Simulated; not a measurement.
A crystal relaxed with r2SCAN in a plane-wave code has space group P-4m2 (No. 115) and a = 4.464 Å, c = 6.382 Å.

```csv
atom,site,x,y,z
Xx,1a,0.0000,0.0000,0.0000
Te,2g,0.0000,0.5000,0.2298
Cd,1c,0.5000,0.5000,0.5000
```

r2SCAN gives a direct gap of 1.35 eV at Γ. With HSE06 the gap is 1.76 eV and direct, at Γ. Meshes: r2SCAN 6×6×4, HSE06 4×4×4. r2SCAN's ε∞ is 7.7 along x and y, 7.8 along z.

Task: Which element is Xx?
A. Hg
B. Mg
C. Zn

Result: C. Xx is Zn: ZnCdTe2, ordered on the zincblende lattice (P-4m2) with 4 atoms a cell. Zn has 4 Te at 2.67 Å; Te has 2 Zn at 2.67 Å and 2 Cd at 2.82 Å; Cd has 4 Te at 2.82 Å.

No spin polarisation. The prototype was imposed, so other structures may be more stable.

No spin-orbit coupling is included; it can move band edges with weight on the heavy atoms by tenths of an eV.

The meshes of the hybrids are coarse, so their gaps aren't converged to the digits shown.

Run times: 7 timed runs behind this (inputs of 4 atoms) took 17 s to 5.4 min of wall time each (median 61 s), on 2 threads of Arm Neoverse V2. The hosts were shared, and the program was a development build.
